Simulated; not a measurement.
# Field gradients at the nuclei in CaZnSi2O6

The cell is a measured structure from the Crystallography Open Database (COD), its atoms then relaxed with PBE in this cell.

```yaml
crystal:
  lattice:
    - [4.89775, -4.48905, 0.00000]
    - [4.89775, 4.48905, 0.00000]
    - [-1.45028, 0.00000, 5.04675]
  atoms:
    - { symbol: Ca, position: [0.70027, 0.29973, 0.25000] }
    - { symbol: Ca, position: [0.29973, 0.70027, 0.75000] }
    - { symbol: Zn, position: [0.09442, 0.90558, 0.25000] }
    - { symbol: Zn, position: [0.90558, 0.09442, 0.75000] }
    - { symbol: Si, position: [0.19375, 0.38003, 0.22921] }
    - { symbol: Si, position: [0.61997, 0.80625, 0.27079] }
    - { symbol: Si, position: [0.80625, 0.61997, 0.77079] }
    - { symbol: Si, position: [0.38003, 0.19375, 0.72921] }
    - { symbol: O, position: [0.02603, 0.20527, 0.14445] }
    - { symbol: O, position: [0.79473, 0.97397, 0.35555] }
    - { symbol: O, position: [0.97397, 0.79473, 0.85555] }
    - { symbol: O, position: [0.20527, 0.02603, 0.64445] }
    - { symbol: O, position: [0.10954, 0.60992, 0.32533] }
    - { symbol: O, position: [0.39008, 0.89046, 0.17467] }
    - { symbol: O, position: [0.89046, 0.39008, 0.67467] }
    - { symbol: O, position: [0.60992, 0.10954, 0.82533] }
    - { symbol: O, position: [0.33134, 0.37290, 0.99270] }
    - { symbol: O, position: [0.62710, 0.66866, 0.50730] }
    - { symbol: O, position: [0.66866, 0.62710, 0.00730] }
    - { symbol: O, position: [0.37290, 0.33134, 0.49270] }
```

Atom numbers follow the list; atoms alike are taken as one site, whose name carries the number of the first.

All values are calculated (DFT, r2SCAN, plane waves and PAW, scalar-relativistic, 500 eV cutoff, Γ-centred 4×4×5 k-points, Fermi–Dirac smearing 0.02 eV), not measured.

V_zz is the principal component of the electric field gradient with the largest magnitude, η = (V_xx − V_yy)/V_zz and C_Q = eQV_zz/h. Directions are in the Cartesian axes of the cell vectors above, for the atom listed; none is given where the gradient is under 0.02 or η is above 0.95.

```json
{"site": "Ca", "first atom": "1", "first shell": "8 O at 2.32–2.71 Å", "V_zz (10²¹ V/m²)": "4.11", "η": "0.84", "direction of V_zz (x, y, z)": "0.95 0.00 -0.32"}
{"site": "Zn", "first atom": "3", "first shell": "6 O at 2.07–2.16 Å", "V_zz (10²¹ V/m²)": "-1.57", "η": "0.61", "direction of V_zz (x, y, z)": "0.45 0.00 0.89"}
{"site": "Si", "first atom": "5", "first shell": "4 O at 1.60–1.70 Å", "V_zz (10²¹ V/m²)": "-4.37", "η": "0.59", "direction of V_zz (x, y, z)": "0.73 0.57 0.37"}
{"site": "O9", "first atom": "9", "first shell": "1 Si at 1.61 Å, 2 Zn at 2.07–2.16 Å; also 1 Ca at 2.34 Å", "V_zz (10²¹ V/m²)": "4.98", "η": "0.46", "direction of V_zz (x, y, z)": "0.92 0.10 0.39"}
{"site": "O13", "first atom": "13", "first shell": "1 Si at 1.60 Å, 1 Zn at 2.07 Å, 1 Ca at 2.32 Å", "V_zz (10²¹ V/m²)": "5.93", "η": "0.11", "direction of V_zz (x, y, z)": "0.52 0.82 0.24"}
{"site": "O17", "first atom": "17", "first shell": "2 Si at 1.68–1.70 Å, angle 135°; also 2 Ca at 2.60–2.71 Å", "V_zz (10²¹ V/m²)": "7.97", "η": "0.27", "direction of V_zz (x, y, z)": "-0.25 0.49 0.84"}
```

At O9 and O13 V_zz points along its shortest bond, to Si (within 11°) in each case. At O17 V_zz runs parallel to the line that joins its two neighbours (within 4°).

The largest force is 0.4 eV/Å, so the atoms aren't at the calculated equilibrium and relaxing them would move these values. With these PAW files V_zz is typically within 2 to 3 % of all-electron values, but misses above 10 % occur on Zn.

Hardware: 1 thread of Intel Xeon Platinum 8488C (Sapphire Rapids) (x86_64; 2 cores open to the job, memory cap 3.0 GiB, no GPU), a shared host with a load of 0.2 a core. Wall time 64 s, CPU time 64 s, peak memory 1.2 GiB.
